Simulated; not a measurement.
Level of theory: DFT PBE, scalar-relativistic, plane waves, PAW, and for the lanthanide a 4f-in-core norm-conserving potential. Settings: cutoff 690 eV, Γ-centred meshes spaced at most about 0.3 Å⁻¹, and about 0.25 Å⁻¹ or finer for metals (2π included), Gaussian smearing. No spin polarisation.

Each guess is relaxed in cell and atoms at zero pressure, on a coarse mesh first where it starts far from rest and then on a converged one. The steps can't lower the symmetry of the start, but it can rise. Energies are static (0 K, no zero-point motion).

Two unrelaxed guesses for Sm2ZnTe3:

A.

```
CELL_PARAMETERS angstrom
6.31801 0.00000 0.00000
-3.15901 5.47156 0.00000
0.00000 0.00000 6.04051
ATOMIC_POSITIONS crystal
Sm 0.33333 0.66667 0.00000
Sm 0.66667 0.33333 0.00000
Zn 0.00000 0.00000 0.00000
Te 0.33333 0.66667 0.50000
Te 0.66667 0.33333 0.50000
Te 0.00000 0.00000 0.50000
```

B.

```
CELL_PARAMETERS angstrom
6.73532 0.00000 0.00000
-3.36766 5.83295 0.00000
0.00000 0.00000 4.01944
ATOMIC_POSITIONS crystal
Sm 0.33333 0.66667 0.00000
Sm 0.66667 0.33333 0.00000
Zn 0.00000 0.00000 0.00000
Te 0.50000 0.00000 0.50000
Te 0.50000 0.50000 0.50000
Te 0.00000 0.50000 0.50000
```

Question: Which guess leads to the lower structure, and by how much?

Answer: B ends lower, by 0.95 eV/atom. A: P6/mmm at 34.8 Å³/atom → P6/mmm at 30.8 Å³/atom; B: P6/mmm at 26.3 Å³/atom → P6/mmm at 38.9 Å³/atom. Counting Te atoms around Sm and Zn (those within 1.25 times the shortest such distance or 1.15 times the sum of covalent radii, 1.27 where that leaves under three; the shortest distance is added where it exceeds 1.18 times the sum of covalent radii), the end of A has Sm 2, Zn 2 and the end of B has Sm 6, Zn 12 from 4.5 Å. End of A. Conventional cell: a = 5.911 Å, c = 6.106 Å. Sm is surrounded by 2 Te at 3.05 Å, 3 Zn at 3.41 Å and 3 Sm at 3.41 Å; around Zn lie 2 Te at 3.05 Å and 6 Sm at 3.41 Å; Te on a site of symmetry -6m2 is surrounded by 2 Sm at 3.05 Å and 6 Te at 3.41 Å; 1 more site not described. End of B. Conventional cell: a = 8.118 Å, c = 4.092 Å. Around Sm lie 6 Te at 3.11 Å, 2 Sm at 4.09 Å, 3 Sm at 4.69 Å and 3 Zn at 4.69 Å; Zn is surrounded by 2 Zn at 4.09 Å, 12 Te at 4.55 Å and 6 Sm at 4.69 Å (long against the sum of covalent radii); Te has 4 Sm at 3.11 Å, 6 Te at 4.06–4.09 Å and 4 Zn at 4.55 Å.

Ends held by symmetry can be saddle points. These runs have no spin–orbit coupling, which can matter for Te.

The lanthanide is trivalent by construction, without f bands, f moments or other valences.
